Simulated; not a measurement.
Input and output of a single-point calculation on Al₃BSb₄, ordered on the zincblende lattice (R3m) with 8 atoms a cell (a plane-wave code, r2SCAN). The geometry is the r2SCAN minimum.

Input (YAML):
```yaml
crystal:
  lattice:
    - [2.1075248388, 1.216780033, 13.8991485836]
    - [-2.1075248388, 1.216780033, 13.8991485836]
    - [0.0, -2.433560066, 13.8991485836]
  atoms:
    - { symbol: B, position: [1.0012450677, 0.0012450677, 0.0012450677] }
    - { symbol: Al, position: [0.253954198, 0.253954198, 0.253954198] }
    - { symbol: Al, position: [0.5001324501, 0.5001324501, 0.5001324501] }
    - { symbol: Al, position: [0.7463046675, 0.7463046675, 0.7463046675] }
    - { symbol: Sb, position: [0.3181366083, 0.3181366083, 0.3181366083] }
    - { symbol: Sb, position: [0.563918252, 0.563918252, 0.563918252] }
    - { symbol: Sb, position: [0.8100870454, 0.8100870454, 0.8100870454] }
    - { symbol: Sb, position: [0.0562217112, 0.0562217112, 0.0562217112] }
kpoints:
  mp_grid: { grid: [8, 8, 8] }
  band_path:
    path:
      - [0.0, 0.0, 0.0]
      - [-0.5, -0.5, -0.5]
      - [-0.5, -0.1717759089, -0.8282240911]
      - [-0.1717759089, 0.1717759089, -0.5]
      - [0.0, 0.0, -0.5]
      - [0.0, 0.3358879545, -0.3358879545]
      - [-0.3358879545, 0.0, -0.6641120455]
      - [-0.5, 0.0, -0.5]
    npoints: 1
hamiltonian:
  xc: r2scan
scf:
  occupations: { method: fermi_dirac, width: 0.02 }
  n_extra_bands: 6
output:
  forces: true
  stress: true
  eigenvalues: true
```

Run as `dft run input.yaml --threads 4 --pin off --max-ram 6451MiB --backend cpu --events-out ev --progress --plain --runs-dir out`.

Question: It ran on 4 threads of Intel(R) Xeon(R) Platinum 8488C (Sapphire Rapids), with other jobs on the host. About how long did it take, and what peak of host memory did it reach?

Answer: About 30 s, with a peak of 1.3 GiB.

The log, with set-up remarks and timings taken out:
```
Pseudopotential: B, paw, valence charge 3, recommended cutoff 500 eV (meta_gga)
Pseudopotential: Al, paw, valence charge 3, recommended cutoff 500 eV (meta_gga)
Pseudopotential: Sb, paw, valence charge 15, recommended cutoff 500 eV (meta_gga)
Functional definition: r2SCAN
Crystal: 8 atoms, lattice volume = 213.857 Å³
Basis set: ecut = 500 eV, 5421 PW (Γ), FFT grids on a1−a3, a2−a3, a3
Bands: 42, of which v1, the nominal top of the filled ones, is band 36 counted from 1 (35 counted from 0)
Symmetry: 6 space group operations
Space group: R3m (ITA 160)
k-points: 65 of 512 (time reversal used)
SCF iter   1: HF=-27774.058709 eV  Δρ=4.88e-3  dr2=7.31e-2
SCF iter   2: HF=-27774.136920 eV  Δρ=3.17e-3  dr2=7.83e-2
SCF iter   3: HF=-27774.120916 eV  Δρ=1.09e-3  dr2=4.05e-3
SCF iter   4: HF=-27774.120914 eV  Δρ=3.86e-4  dr2=6.22e-4
SCF iter   5: HF=-27774.120768 eV  Δρ=1.48e-4  dr2=3.36e-4
SCF iter   6: HF=-27774.120744 eV  Δρ=6.33e-5  dr2=8.57e-5
SCF iter   7: HF=-27774.120803 eV  Δρ=2.79e-5  dr2=1.13e-5
SCF iter   8: HF=-27774.120801 eV  Δρ=1.32e-5  dr2=3.17e-6
SCF iter   9: HF=-27774.120801 eV  Δρ=5.98e-6  dr2=8.54e-7
SCF iter  10: HF=-27774.120801 eV  Δρ=2.48e-6  dr2=2.02e-7
SCF iter  11: HF=-27774.120801 eV  Δρ=1.49e-6  dr2=4.86e-8
SCF 1 converged in 11 iterations: F = -27774.120801 eV  dr2 = 4.86e-8
SCF converged after 11 iterations
Free energy (F): -27774.120801 eV
Internal energy: -27774.120016 eV  (E = F + TS)
E sigma→0 (E₀):  -27774.120409 eV
Entropy (-TS):   -0.000785 eV (-0.098 meV/atom)
Fermi energy:    6.793585 eV
--- Per-component energies (eV) ---
  E_band       = -842.002143
  E_kinetic    = 936.096340
  E_local      = -7677.349249
  E_nonlocal   = 1499.949711
  E_hartree    = 3480.195149
  E_xc         = -646.414009
  E_vxc        = -538.326145
  E_paw        = -19915.338426
  E_vpaw       = -2055.332064
  E_vtau       = 32.567328
  E_ewald      = -5453.084909
  E_core_change = 1.825382
  E_smearing   = -0.000785
--- Forces (eV/Å), atoms counted from 1 ---
  atom   1  B       0.00000      0.00000      0.03091
  atom   2  Al      0.00000      0.00000    -0.00607
  atom   3  Al      0.00000      0.00000    -0.00474
  atom   4  Al      0.00000      0.00000    -0.00160
  atom   5  Sb      0.00000      0.00000    -0.02945
  atom   6  Sb      0.00000      0.00000      0.00438
  atom   7  Sb      0.00000      0.00000      0.00171
  atom   8  Sb      0.00000      0.00000      0.00480
--- Stress (GPa, compression-positive) ---
       -0.073213       0.000000       0.000000
        0.000000      -0.073213       0.000000
        0.000000       0.000000       0.067794
  P = ⅓ Tr σ = -0.0262 GPa (-0.262 kbar)
```

Levels at the listed points, from bands.tsv (eV from the Fermi energy, bands near the gap, counted from 0):
```tsv
# k_distance	band_31	band_32	band_33	band_34	band_35	band_36	band_37	band_38	band_39
# fermi_ev = 6.793585
# [0, 0, 0] at k_distance = 0.000000
# [-0.5, -0.5, -0.5] at k_distance = 0.226028
# [-0.5, -0.1717759089, -0.8282240911] at k_distance = 1.204566
# [-0.1717759089, 0.1717759089, -0.5] at k_distance = 1.357543
# [0, 0, -0.5] at k_distance = 1.869660
# [0, 0.3358879545, -0.3358879545] at k_distance = 2.376033
# [-0.3358879545, 0, -0.6641120455] at k_distance = 2.527295
# [-0.5, 0, -0.5] at k_distance = 3.016564
# levels_relative_to = fermi_ev
0.000	-0.487	-0.487	-0.269	-0.132	0.029	0.029	2.259	2.365	2.486
0.226	-0.815	-0.307	-0.307	-0.097	-0.097	0.010	2.194	2.597	2.847
1.205	-3.588	-2.553	-2.448	-2.186	-2.004	1.986	2.116	2.793	3.053
1.358	-3.588	-2.553	-2.448	-2.186	-2.004	1.986	2.116	2.793	3.053
1.870	-2.364	-2.242	-2.092	-1.502	-1.298	0.991	1.699	2.051	2.196
2.376	-3.562	-2.586	-2.428	-2.196	-1.981	1.896	2.364	2.461	3.391
2.527	-3.562	-2.586	-2.428	-2.196	-1.981	1.896	2.364	2.461	3.391
3.017	-2.741	-2.100	-1.806	-1.328	-1.105	0.860	1.227	1.628	1.958
```
In order the rows are Γ, T, H₂, H₀, L, S₀, S₂, F.

r2SCAN gives no gap: the lowest nominally empty band dips 0.04 eV below the top of the last filled one (its bottom at Γ–T (0.50 of the way from Γ), the top at Γ), so the cell is a metal or semimetal at this level. The gap is the least over the mesh and the extra points. The mean stress is close to zero (-0.03 GPa). The largest force is 0.03 eV/Å.

No spin polarisation and no zero-point or thermal motion; the cell was built from a prototype and may be hypothetical.

Spin-orbit coupling is left out, which matters wherever the heavy atoms make up the band edges.
